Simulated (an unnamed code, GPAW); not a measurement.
## A script for ZnSnP2 (PBE in single-zeta orbitals)

These are simulated results from GPAW 26.7.0, not measurements. The cell was built from a prototype and was relaxed with r2SCAN in plane waves (unnamed code). It may be hypothetical. All runs are without spin polarisation.

Space group P3m1 (No. 156), trigonal; a = 3.989 Å, c = 6.586 Å in the conventional setting, 22.69 Å³ an atom. Around Zn lie 4 P at 2.36–2.49 Å; around Sn lie 4 P at 2.46–2.57 Å; around P lie 1 Zn at 2.49 Å and 3 Sn at 2.57 Å; around P lie 3 Zn at 2.36 Å and 1 Sn at 2.46 Å.

The basis is minimal: single zeta, one radial function for each shell that the log's basis lists. It describes the filled bands fairly and the empty ones poorly.

Input script:

```python
import json
from ase import Atoms
from gpaw import GPAW, PW, FermiDirac

atoms = Atoms(['Zn', 'Sn', 'P', 'P'],
              cell=[[3.988756, 0.0, -0.0], [-1.994378, 3.454364, -0.0], [-0.0, -0.0, 6.586031]],
              scaled_positions=[[0.333333, 0.666667, -0.025568], [0.666667, 0.333333, 0.524306], [0.333333, 0.666667, 0.352793], [0.666667, 0.333333, 0.898468]],
              pbc=True)
calc = GPAW(mode='lcao', basis='sz(dzp)', h=0.2, xc='PBE', kpts={'size': (6, 6, 4), 'gamma': True},
            occupations=FermiDirac(0.02), maxiter=100, legacy_gpaw=True, txt='gpaw.txt')
atoms.calc = calc
res = {'energy': atoms.get_potential_energy(force_consistent=True)}
res['electrons'] = calc.get_number_of_electrons()
res['k'] = calc.get_ibz_k_points().tolist()
res['levels'] = [calc.get_eigenvalues(kpt=i).tolist() for i in range(len(res['k']))]
points = [[0.0, 0.0, 0.0], [0.5, 0.0, 0.0], [0.333333, 0.333333, 0.0], [0.0, 0.0, 0.5], [0.5, 0.0, 0.5], [0.333333, 0.333333, 0.5], [0.0, 0.0, 0.05]]
bands = calc.fixed_density(kpts=points, symmetry='off', txt='bands.txt')
res['points'] = [bands.get_eigenvalues(kpt=i).tolist() for i in range(len(points))]
json.dump(res, open('results.json', 'w'))
print('free energy (eV):', round(res['energy'], 5))
```

Command: `python run.py`.

The log gpaw.txt, trimmed of paths, versions and times, then the last line on the terminal. An iter line gives the energy in eV and the logarithms of the changes of orbitals (plane waves alone) and density (c: converged):

```
___ ___ ___ _ _ _
 |   |   |_  | | | |

 | | | | | . | | | |

 |__ |  _|___|_____|  26.7.0
 |___|_|

Input parameters:
  basis: sz(dzp)
  h: 0.2
  kpts: {gamma: True,
         size: (6, 6, 4)}
  maxiter: 100
  mode: lcao
  occupations: {fixmagmom: False,
                name: fermi-dirac,
                width: 0.02}
  xc: PBE

System changes: positions, numbers, cell, pbc, initial_charges, initial_magmoms

Initialize ...

species:
  Zn:
    name:    Zinc
    Z:       30.0
    valence: 12
    core:    18
    charge:  0.0  # [|e|]
    compensation charges:
      type: gauss
      rc: 0.37  # [Å]
      lmax: 2
    cutoffs:
      filter: 2.14  # [Å]
      core: 2.28  # [Å]
    projectors
    | kind |    occ | energy [eV] | rcut [Å] |

    |------|--------|-------------|----------|

    |   4s |  2.000 |      -5.977 |    1.286 |

    |   4p |  0.000 |      -1.117 |    1.270 |

    |   3d | 10.000 |     -10.142 |    1.180 |

    |    s |        |      21.234 |    1.286 |

    |    p |        |      26.095 |    1.270 |

    |    d |        |      17.070 |    1.180 |

    LCAO basis set for Zn:
      Name: sz(dzp)
      Number of radial functions: 3
      Number of spherical harmonics: 9
        l=0, rc=8.1562 Bohr: 4s-sz confined orbital
        l=1, rc=12.4062 Bohr: 4p-sz confined orbital
        l=2, rc=4.3594 Bohr: 3d-sz confined orbital
      Number of RI-basis functions 0

  Sn:
    name:    Tin
    Z:       50.0
    valence: 14
    core:    36
    charge:  0.0  # [|e|]
    compensation charges:
      type: gauss
      rc: 0.38  # [Å]
      lmax: 2
    cutoffs:
      filter: 2.23  # [Å]
      core: 2.35  # [Å]
    projectors
    | kind |    occ | energy [eV] | rcut [Å] |

    |------|--------|-------------|----------|

    |   5s |  2.000 |     -10.538 |    1.201 |

    |   5p |  2.000 |      -3.696 |    1.270 |

    |   4d | 10.000 |     -25.845 |    1.185 |

    |    s |        |      16.674 |    1.201 |

    |    p |        |      23.515 |    1.270 |

    |    d |        |       1.367 |    1.185 |

    LCAO basis set for Sn:
      Name: sz(dzp)
      Number of radial functions: 3
      Number of spherical harmonics: 9
        l=0, rc=7.1250 Bohr: 5s-sz confined orbital
        l=1, rc=9.5469 Bohr: 5p-sz confined orbital
        l=2, rc=4.0625 Bohr: 4d-sz confined orbital
      Number of RI-basis functions 0

  P:
    name:    Phosphorus
    Z:       15.0
    valence: 5
    core:    10
    charge:  0.0  # [|e|]
    compensation charges:
      type: gauss
      rc: 0.30  # [Å]
      lmax: 2
    cutoffs:
      filter: 1.69  # [Å]
      core: 1.81  # [Å]
    projectors
    | kind |    occ | energy [eV] | rcut [Å] |

    |------|--------|-------------|----------|

    |   3s |  2.000 |     -13.968 |    0.953 |

    |   3p |  3.000 |      -5.506 |    0.953 |

    |    s |        |      13.244 |    0.953 |

    |    p |        |      21.705 |    0.953 |

    |    d |        |       0.000 |    0.953 |

    LCAO basis set for P:
      Name: sz(dzp)
      Number of radial functions: 2
      Number of spherical harmonics: 4
        l=0, rc=6.0938 Bohr: 3s-sz confined orbital
        l=1, rc=7.7031 Bohr: 3p-sz confined orbital
      Number of RI-basis functions 0

Reference energy: -235477.847277  # eV

Spin-paired calculation

Convergence criteria:
 Maximum [total energy] change in last 3 cyles: 0.0005 eV / valence electron
 Maximum integral of absolute [dens]ity change: 0.0001 electrons / valence electron
 Maximum integral of absolute [eigenst]ate change: 4e-08 eV^2 / valence electron
 Maximum number of scf [iter]ations: 100
 (Square brackets indicate name in SCF output, whereas a 'c' in
 the SCF output indicates the quantity has converged.)

Symmetries present (total): 1

  ( 1  0  0)
  ( 0  1  0)
  ( 0  0  1)

144 k-points: 6 x 6 x 4 Monkhorst-Pack grid + [1/12,1/12,1/8]
76 k-points in the irreducible part of the Brillouin zone
       k-points in crystal coordinates                weights
   0:     0.00000000    0.00000000    0.00000000          1/144
   1:     0.00000000    0.00000000    0.25000000          2/144
   2:     0.00000000    0.00000000    0.50000000          1/144
   3:     0.00000000    0.16666667   -0.25000000          2/144
   4:     0.00000000    0.16666667    0.00000000          2/144
   5:     0.00000000    0.16666667    0.25000000          2/144
   6:     0.00000000    0.16666667    0.50000000          2/144
   7:     0.00000000    0.33333333   -0.25000000          2/144
   8:     0.00000000    0.33333333    0.00000000          2/144
   9:     0.00000000    0.33333333    0.25000000          2/144
          ...
  75:     0.50000000    0.50000000    0.50000000          1/144

Wave functions: LCAO
  Diagonalizer: Serial LAPACK
  Atomic Correction: dense with blas
  Data-type: complex

Occupation numbers: Fermi-Dirac:
  width: 0.0200  # eV

Eigensolver
   LCAO using direct dense diagonalizer

Densities:
  Coarse grid: 16*16*32 grid
  Fine grid: 32*32*64 grid
  Total Charge: 0.000000

Density mixing:
  Method: separate
  Backend: msr1
  Linear mixing parameter: 0.05
  old densities: 10
  Width of damping distribution: 1.1
  Damping of long wavelength oscillations: 20

Hamiltonian:
  XC and Coulomb potentials evaluated on a 32*32*64 grid
  Using the PBE Exchange-Correlation functional
  Interpolation: tri-quintic (5. degree polynomial)
  Poisson solver: FastPoissonSolver using
    Stencil: 8*3+1=25 point O(h^6) finite-difference Laplacian
    FFT axes: [np.int64(0), np.int64(1), np.int64(2)]
    FST axes: []

XC parameters: PBE with 2 nearest neighbor stencil

Total number of cores used: 1

Number of atoms: 4
Number of atomic orbitals: 26
Number of bands in calculation: 26
Number of valence electrons: 36
Bands to converge: occupied
Positions:
   0 Zn    -0.000002    2.302910   -0.168392    ( 0.0000,  0.0000,  0.0000)
   1 Sn     1.994380    1.151454    3.453096    ( 0.0000,  0.0000,  0.0000)
   2 P     -0.000002    2.302910    2.323506    ( 0.0000,  0.0000,  0.0000)
   3 P      1.994380    1.151454    5.917338    ( 0.0000,  0.0000,  0.0000)

Unit cell:
           periodic     x           y           z      points  spacing
  1. axis:    yes    3.988756    0.000000   -0.000000    16     0.2159
  2. axis:    yes   -1.994378    3.454364   -0.000000    16     0.2159
  3. axis:    yes   -0.000000   -0.000000    6.586031    32     0.2058

  Lengths:   3.988756   3.988756   6.586031
  Angles:   90.000000  90.000000 120.000000

Effective grid spacing dv^(1/3) = 0.2229

iter:   1   -13.624313        c
iter:   2   -13.497943        c -1.22
iter:   3   -13.083804        c -1.26
iter:   4   -13.076074        c -1.86
iter:   5   -13.075827c       c -2.39
iter:   6   -13.075685c       c -3.21
iter:   7   -13.075641c       c -3.46
iter:   8   -13.075639c       c -4.09c

Converged after 8 iterations.

Energy contributions relative to reference atoms: (reference = -235477.847277)

Kinetic:        +70.375832
Potential:      -61.855473
External:        +0.000000
XC:             -21.849700
Entropy (-ST):   -0.000390
Local:           +0.253897
SIC:             +0.000000
--------------------------
Free energy:    -13.075834
Extrapolated:   -13.075639

Showing only first 2 kpts
 Kpt  Band  Eigenvalues  Occupancy
  0    16      5.08162    2.00000
  0    17      5.59062    1.00873
  0    18      5.59113    0.99578
  0    19      7.88099    0.00000

  1    16      5.44103    1.99889
  1    17      5.44165    1.99886
  1    18      5.92503    0.00000
  1    19      8.33525    0.00000

Fermi level: 5.59096

Gap: 0.001 eV
Transition (v -> c):
  (s=0, k=0, n=17, [0.00, 0.00, 0.00]) -> (s=0, k=0, n=18, [0.00, 0.00, 0.00])
No difference between direct/indirect transitions

free energy (eV): -13.07583
```

The gap in the log is over the mesh alone; results.json adds the listed points. PBE in single-zeta orbitals gives no gap (an overlap of 0.01 eV at the points read). On the same cell, plane-wave PBE (unnamed code, 12×12×4 k points and the special points) gives no gap (an overlap of 0.01 eV at the points read) and r2SCAN a level spacing of 0.01 eV, too small to call a gap; on shared hosts these took about 32 and 84 core-seconds on the 4-atom cell. Spin-orbit coupling, left out in all these runs, can cut or reorder the gap by tenths of an eV, up to about 1 eV with Pb or Bi.

Spin-orbit coupling is left out, which matters wherever the heavy atoms make up the band edges.
